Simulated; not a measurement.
## Electric field gradients in H₄SO₅

The cell is a computed structure from the Materials Project (it need not be an observed phase), ions relaxed with PBE at fixed cell.

```
CELL_PARAMETERS angstrom
7.09940 0.00000 0.00000
0.00000 6.94262 0.00000
-2.38817 0.00000 7.65474
ATOMIC_POSITIONS crystal
H 0.77194 0.33518 0.70401
H 0.22806 0.83518 0.79599
H 0.22806 0.66482 0.29599
H 0.77194 0.16482 0.20401
H 0.27635 0.88246 0.22449
H 0.72365 0.38246 0.27551
H 0.59210 0.19619 0.58152
H 0.40790 0.69619 0.91848
H 0.40790 0.80381 0.41848
H 0.59210 0.30381 0.08152
H 0.89864 0.81863 0.39070
H 0.10136 0.31863 0.10930
H 0.10136 0.18137 0.60930
H 0.89864 0.68137 0.89070
H 0.72365 0.11754 0.77551
H 0.27635 0.61754 0.72449
S 0.74960 0.65448 0.53988
S 0.25040 0.15448 0.96012
S 0.25040 0.34552 0.46012
S 0.74960 0.84552 0.03988
O 0.65947 0.51142 0.40548
O 0.93871 0.75829 0.00424
O 0.06129 0.24171 0.99576
O 0.93871 0.74171 0.50424
O 0.73104 0.30263 0.17097
O 0.26896 0.80263 0.32903
O 0.26896 0.69737 0.82903
O 0.73104 0.19737 0.67097
O 0.34053 0.48858 0.59452
O 0.65947 0.98858 0.90548
O 0.61531 0.81458 0.54262
O 0.38469 0.31458 0.95738
O 0.38469 0.18542 0.45738
O 0.61531 0.68542 0.04262
O 0.83120 0.56181 0.71413
O 0.16880 0.06181 0.78587
O 0.16880 0.43819 0.28587
O 0.83120 0.93819 0.21413
O 0.06129 0.25829 0.49576
O 0.34053 0.01142 0.09452
```

Atom numbers follow the list; atoms alike are taken as one site, whose name carries the number of the first.

Method: Kohn–Sham DFT, r2SCAN, plane waves and PAW, scalar-relativistic, 500 eV cutoff, Γ-centred 4×4×3 k-points, Fermi–Dirac smearing 0.02 eV.

C_Q = eQV_zz/h, which is 24.18 MHz for Q = 1 b and V_zz = 10²¹ V/m²; η = (V_xx − V_yy)/V_zz. Directions are in the Cartesian axes of the cell vectors above, for the atom listed; none is given where the gradient is under 0.02 or η is above 0.95.

Task: Which values are expected at the nuclei?

Result: 

| site | first atom | first shell | V_zz (10²¹ V/m²) | η | direction of V_zz (x, y, z) |
| --- | --- | --- | --- | --- | --- |
| H1 | 1 | 1 O at 1.01 Å; also 1 O at 1.62 Å | 2.40 | 0.16 | 0.22 0.94 0.27 |
| H5 | 5 | 1 O at 1.02 Å; also 1 O at 1.54 Å | 2.21 | 0.14 | -0.26 -0.54 0.80 |
| H7 | 7 | 1 O at 1.03 Å; also 1 O at 1.51 Å | 1.88 | 0.17 | 0.73 0.01 0.68 |
| H11 | 11 | 1 O at 1.02 Å; also 1 O at 1.59 Å | 2.27 | 0.17 | 0.00 -0.53 0.85 |
| S | 17 | 4 O at 1.47–1.57 Å | 3.88 | 0.34 | 0.90 0.41 -0.13 |
| O21 | 21 | 1 S at 1.47 Å; also 1 H at 1.54 Å | 13.98 | 0.13 | 0.19 0.69 0.70 |
| O22 | 22 | 1 H at 1.02 Å, 1 S at 1.57 Å, angle 110° | 14.94 | 0.89 | 0.74 -0.51 -0.44 |
| O25 | 25 | 3 H at 1.01–1.03 Å | -13.13 | 0.12 | 0.82 0.41 -0.40 |
| O31 | 31 | 1 S at 1.47 Å; also 1 H at 1.51 Å | 13.68 | 0.10 | -0.69 0.72 -0.04 |
| O35 | 35 | 1 S at 1.49 Å; also 2 H at 1.59–1.62 Å | 14.10 | 0.25 | 0.08 -0.44 0.89 |

At H1, H5, H7 and H11 V_zz points along its bond to O (within 3°) in each case. At O21, O31 and O35 V_zz points along its bond to S (within 5°) in each case. At O25 V_zz stands upright on the plane through its three neighbours (within 2°).

The largest force is 0.7 eV/Å, so the atoms aren't at the calculated equilibrium and relaxing them would move these values.

The run behind this (40 atoms in its input) took 4.1 min (wall time) on one thread of Arm Neoverse V1. Launch command: `dft run input.yaml --threads 1 --pin off --max-ram 3072MiB --backend cpu --events-out ev --progress --plain --runs-dir out`. The host was shared, so the time is rough. The program was a development build.
